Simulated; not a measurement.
Structure search for Lu2NF3

Computed with DFT PBE, scalar-relativistic, plane waves, PAW. Settings: cutoff 420 eV, Γ-centred meshes spaced at most about 0.3 Å⁻¹, and about 0.25 Å⁻¹ or finer for metals (2π included), Gaussian smearing. No spin polarisation.

The zero of energy is the elements' standard structures at the same level (F₂, N₂ as molecules); no fitted shifts are applied.

Temperature and zero-point effects are left out. The comparison covers the computed candidates alone. Kohn–Sham gaps at this level usually fall short of measured ones. The zero gap of Cmmm may come from the functional, which often closes small gaps.

Invented guesses were relaxed alike, and ends that match in structure were merged. ΔE counts from the first row. Coordination counts F or N atoms around Lu (for each partner element, those within 1.25 times its shortest distance or 1.15 times the sum of covalent radii, where it is the nearest in units of that sum or under 1.3; a plus sign parts groups by distance over the sum of covalent radii; a slash parts the counts of unlike sites). The ends were matched against large subsets of the Crystallography Open Database and the Materials Project, so a missing match doesn't prove that a structure is unreported.

| # | reached from | type and space group | atoms | Å³/atom | coordination | ΔE (meV/atom) | gap on mesh (eV) | in databases |
| --- | --- | --- | --- | --- | --- | --- | --- | --- |
| 1 | a cell proposed by chemical analogy | P2_1 (No. 4) | 12 | 14.3 | Lu 7 | 0 | 2.47 | no match |
| 2 | a cell proposed by chemical analogy | P4_2/mcm (No. 132) | 12 | 13.7 | Lu 2+6 | 11 | 2.13 | no match |
| 3 | a cell proposed by chemical analogy | P2_1/m (No. 11) | 12 | 13.4 | Lu 5+2/7+2 | 36 | 3.15 | no match |
| 4 | a cell proposed by chemical analogy | P-4m2 (No. 115) | 6 | 13.4 | Lu 8 | 62 | 2.08 | no match |
| 5 | Zr2CuSb3 type (P-4m2) | P-4m2 (No. 115) | 6 | 14.1 | Lu 5 | 165 | 1.56 | no match |
| 6 | Li3PrBi2 type (P-3m1) | P-3m1 (No. 164) | 6 | 12.3 | Lu 6+3 | 225 | 3.14 | no match |
| 7 | Li2PrO3 type (Cmmm) | Cmmm (No. 65) | 6 | 14.8 | Lu 5+4 | 1495 | 0.00 | no match |

The lowest: Space group P2_1 (No. 4), monoclinic, a = 5.613 Å, b = 5.506 Å, c = 5.690 Å, β = 101.9°. Lu on its first site has 4 F at 2.17–2.30 Å, 2 N at 2.26–2.28 Å and 1 F at 2.59 Å; Lu on its second site is surrounded by 5 F at 2.23–2.44 Å and 2 N at 2.25–2.26 Å; around N lie 4 Lu at 2.25–2.28 Å; around F on its first site lie 1 Lu at 2.17 Å, 1 Lu at 2.36 Å and 1 Lu at 2.59 Å; F on its second site is surrounded by 2 Lu at 2.25–2.28 Å and 1 Lu at 2.44 Å; 1 more site not described. Its energy over the elements is −3.137 eV/atom. Whether it is stable depends on the other phases of the system, which aren't compared here. An observed structure of this formula, if there is one, may be missing.

```
Lu N F
1.0
     5.61275    0.00000    0.00000
     0.00000    5.50641    0.00000
    -1.17804    0.00000    5.56674
Lu N F
4 2 6
Direct
  0.55103 0.01770 0.69231
  0.44897 0.51770 0.30769
  0.95681 0.96079 0.29915
  0.04319 0.46079 0.70085
  0.23891 0.23656 0.47072
  0.76109 0.73656 0.52928
  0.41287 0.34914 0.95715
  0.58713 0.84914 0.04285
  0.11400 0.69352 0.07440
  0.88600 0.19352 0.92560
  0.26415 0.74229 0.56068
  0.73585 0.24229 0.43932
```

The second: Space group P4_2/mcm (No. 132), tetragonal, a = 5.484 Å, c = 5.484 Å. Lu is surrounded by 2 N at 2.15 Å, 4 F at 2.39 Å and 2 F at 2.61 Å; N has 4 Lu at 2.15 Å, 2 N at 2.74 Å and 4 F at 2.74 Å; around F on a site of symmetry 222 lie 4 Lu at 2.39 Å, 4 F at 2.74 Å and 2 N at 2.74 Å; F on a site of symmetry -42m has 4 Lu at 2.61 Å and 6 F at 2.74 Å. Counting F or N atoms around Lu, the first has Lu 7 and the second has Lu 2+6. Cells relaxed within their symmetry can be saddle points.

```cif
data_structure
_symmetry_space_group_name_H-M 'P4_2/mcm'
_symmetry_Int_Tables_number 132
_cell_length_a 5.4844
_cell_length_b 5.4844
_cell_length_c 5.4844
_cell_angle_alpha 90.000
_cell_angle_beta 90.000
_cell_angle_gamma 90.000
_cell_volume 164.96
loop_
_atom_site_label
_atom_site_type_symbol
_atom_site_symmetry_multiplicity
_atom_site_Wyckoff_symbol
_atom_site_fract_x
_atom_site_fract_y
_atom_site_fract_z
_atom_site_occupancy
Lu1 Lu 4 i 0.78591 0.21409 0.50000 1
N1 N 2 b 0.00000 0.00000 0.75000 1
F1 F 4 e 0.00000 0.50000 0.75000 1
F2 F 2 d 0.50000 0.50000 0.75000 1
```

Some structure types and database cells were kept out of the candidates from the start, so a known form may be missing.
